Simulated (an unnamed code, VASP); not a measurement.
**Two plane-wave programs on TiSe**

```
CELL_PARAMETERS angstrom
3.40340 0.00000 0.00000
0.00000 3.40340 0.00000
0.00000 0.00000 3.40340
ATOMIC_POSITIONS crystal
Ti 0.00000 0.00000 0.00000
Se 0.50000 0.50000 0.50000
```

The cell comes from a database or a generator and needn't be the stable form of this composition.

Alike in both runs: task single point; functional PBE; k mesh 6 × 6 × 6; occupations gaussian, width 0.05 eV; collinear spin, ferromagnetic start; fixed moment 2 μB.

|  | VASP | unnamed code |
| --- | --- | --- |
| version | VASP 6.6.1 | unnamed code |
| potentials or method | VASP PAW PBE potentials, release 64 (Ti_sv, Se) | unnamed-code PAW |
| plane-wave cutoff (eV) | 520 | 420 |
| valence electrons in the cell | 18 | 28 |

```tsv
	VASP	unnamed code	unnamed code less VASP
gap on the k mesh at the Fermi level (eV)	none	none	-
pressure (GPa)	-8.4	-8.5	-0.10
net moment per atom (μB)	1.00	1.00	0.000
size of the moment on the site where the two differ most (μB)	1.55	1.63	+0.085
```

Site moments also hang on the region over which each program counts them. A gap of «none» marks a metal or a gap that the smearing closes. The two sets of potentials don't hold the same shells in valence.

Caveats: the total moment is fixed, so each spin has its own Fermi level; the thresholds are loose for stress (unnamed code).

Run times:

|  | VASP | unnamed code |
| --- | --- | --- |
| wall time | not given | 1.7 s |
| run on | 1 core | 2 threads |
| processor | AMD EPYC 9R45 (Zen 5) | Arm Neoverse V2 |
| launch command | `mpirun -np 1 vasp_std > vasp.out` | `dft run input.yaml --threads 2 --pin off --max-ram 5632MiB --backend cpu --events-out ev --progress --plain --runs-dir out` |

Each time is that of a single run on a shared host, so it is rough. A run may also have computed things that aren't shown. The unnamed code was a development build.
